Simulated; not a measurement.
Structures of BaSi3: which is lowest?

Plane-wave DFT with scalar-relativistic PAW potentials, cutoff 420 eV, Γ-centred meshes chosen by cell and gap, Gaussian smearing with energies taken to zero width. Every cell was relaxed (cell and atoms) in a run of its own, within the symmetry of its start. Functional: PBE.

Relaxed structures (starts from databases or built by putting these elements on another compound's sites):
A. Pm-3n, 8 atoms in the computed cell, a = 5.706 Å; sites (symmetry × multiplicity) Ba m-3. × 2, Si -4m.2 × 6; start: built
B. Pm-3m, 4 atoms in the computed cell, a = 4.484 Å; sites (symmetry × multiplicity) Ba m-3m × 1, Si 4/mm.m × 3; start: built

Q: Rank them by energy. Could pressure change the order?

A:
```tsv
structure	group	E − E(lowest) (meV/atom)	V (Å³/atom)	gap on mesh (eV)
B	Pm-3m	0.0	22.54	0.00
A	Pm-3n	215	23.22	0.00
```

B is lowest, 215 meV/atom under A. The lowest is also the densest of these, so pressure wouldn't bring one of the others in at first order. Other structures may lie lower than all of these, and vibrations aren't counted.

Spin-orbit coupling is left out, which matters for the bands of heavy elements.

Timing: of two timed runs behind this (PBE cell relaxation; inputs of 4 to 8 atoms), the shorter took 16 s of wall time and the longer 33 s, on one thread of Arm Neoverse V2. Launch command: `dft run input.yaml --threads 1 --pin off --max-ram 2560MiB --backend cpu --events-out ev --progress --plain --runs-dir out`. The hosts were shared, and the program was a development build.
